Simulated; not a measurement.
An input:

```yaml
crystal:
  lattice:
    - [2.7355448737, 0.0, 0.0]
    - [0.0, 2.7355448737, 0.0]
    - [0.0, 0.0, 2.7355448737]
  atoms:
    - { symbol: Li, position: [0.0, 0.0, 0.0] }
hamiltonian:
  xc: rpbe
  pseudopotentials:
    kind: paw
    paw:
      Li: "pseudopotentials/Li.paw"
basis:
  ecutwfc: 420
  fft_grid_basis: typed
kpoints:
  mp_grid: { grid: [13, 13, 13], shift: [0, 0, 0] }
magnetization:
  spin_polarized: false
scf:
  occupations: { method: fermi_dirac, width: 0.1 }
  lower_state_search: "off"
output:
  stress: true
```

Output

```
Engine: dft, x86_64-unknown-linux-gnu
Pseudopotentials: kind: paw
Pseudopotential: Li, paw, valence charge 3, recommended cutoff 420 eV (normal) 
Functional definition: RPBE
  parameter kappa = 0.804
  parameter beta = 0.06672455060314922
  exchange = rpbe_x(kappa = kappa, mu = beta*pi^2/3)
  correlation = pbe_c(beta = beta)
Crystal: 1 atoms, lattice volume = 20.471 Å³
Basis set: ecut = 420 eV, 389 PW (Γ)
Bands: 6, of which v1, the nominal top of the filled ones, is band 2 counted from 1 (1 counted from 0)
Symmetry: 48 space group operations
Space group: Pm-3m (ITA 221), of the structure as read, at distance tolerance 2.7e-5 Å
k-points: 84 of 2197
Non-local potential: Li, projectors of the file, l = 0: 3, l = 1: 2, l = 2: 1
PAW form: soft (Blöchl's): semilocal exchange-correlation on the pseudo side does not see the compensation charge
PAW one-centre angular grid: Li, 110 points (default); XC on 64 Gauss nodes
Initial density: superposition of atomic densities (neutral atoms: chi_scale 0, normalization atom), corrected by the library's trained network
Initial wavefunctions: pseudopotential atomic-orbital guess
Functional: x = rpbe, c = pbe(β = 0.06672455060314922)
SCF iter   1: F=—  HF=-205.325338 eV  |F-HF|=—  |Δ(HF+E_count)|=         —  Δρ=1.32e-3  dr2=2.67e-4  ethr=1.77e-3  ⟨swp⟩=4.2  Hψ=3913  notcnv=0
SCF iter   2: F=—  HF=-205.325143 eV  |F-HF|=—  |Δ(HF+E_count)|=   1.94e-4  Δρ=6.10e-4  dr2=6.57e-5  ethr=8.90e-6  ⟨swp⟩=1.9  Hψ=1268  notcnv=0
SCF iter   3: F=—  HF=-205.325110 eV  |F-HF|=—  |Δ(HF+E_count)|=   3.29e-5  Δρ=4.52e-5  dr2=4.66e-7  ethr=2.19e-6  ⟨swp⟩=2.0  Hψ=579  notcnv=0
iter 4 did not close the SCF: its close was put off for the readings that it lacked (scf_convergence_deferred on its scf_iter line)
SCF iter   4: F=-205.325110 eV  HF=-205.325110 eV  |F-HF|=6.20e-9  |Δ(HF+E_count)|=   4.94e-8  Δρ=5.18e-6  dr2=2.98e-9  ethr=1.55e-8  ⟨swp⟩=2.0  Hψ=597  notcnv=0
iter 5 did not close the SCF: its close was put off for the readings that it lacked (scf_convergence_deferred on its scf_iter line)
SCF iter   5: F=-205.325110 eV  HF=-205.325110 eV  |F-HF|=1.60e-11  |Δ(HF+E_count)|=   4.99e-9  Δρ=5.79e-7  dr2=4.86e-11  ethr=9.93e-11  ⟨swp⟩=2.4  Hψ=625  notcnv=0
SCF iter   6: F=-205.325110 eV  HF=-205.325110 eV  |F-HF|=5.68e-14  |Δ(HF+E_count)|=  2.32e-11  Δρ=2.68e-8  dr2=1.00e-13  ethr=1.62e-12  ⟨swp⟩=1.0  Hψ=1338  notcnv=0
SCF 1 converged in 6 iterations: F = -205.325110 eV  dr2 = 1.00e-13
SCF converged after 6 iterations
Free energy (F): -205.325110 eV
Harris-Foulkes:  -205.325110 eV  (|F-HF|=5.68e-14)
Internal energy: -205.313773 eV  (E = F + TS)
E sigma→0 (E₀):  -205.319441 eV
Entropy (-TS):   -0.011337 eV (-11.337 meV/atom)
Fermi energy:    1.038116 eV
--- Per-component energies (eV) ---
  E_band       = -92.149405
  E_kinetic    = 21.183245
  E_local      = -134.174174  (includes V_loc(G=0)·N_el)
  E_nonlocal   = -33.281453
  E_hartree    = 39.932550
  E_xc         = -10.162229
  E_vxc        = -12.981625  (∫ρ·V_xc dr)
  E_paw        = -21.603045  (= ΣΔE_a)
  E_vpaw       = -12.760504  (= ΣTr[D̂ρ^β])
  E_aug_tail   = 0.000009  (compensation charges beyond the density's cutoff)
  E_ewald      = -67.208676
  E_smearing   = -0.011337  (= −TS)
  E_closure    = 0.000000  (closes the sum)
  Σ components = -205.325110   (vs F -205.325110, Δ=0.00e0)
--- Stress (GPa, compression-positive) ---
        0.504525      -0.000000       0.000000
       -0.000000       0.504525       0.000000
       -0.000000       0.000000       0.504525
  P = ⅓ Tr σ = 0.5045 GPa (5.045 kbar)
```

Timing: the RPBE equation of state behind this took 0.42 s (wall time) on 2 threads of Intel Xeon 6975P-C (Granite Rapids). The host was shared with other jobs. The program was a development build.
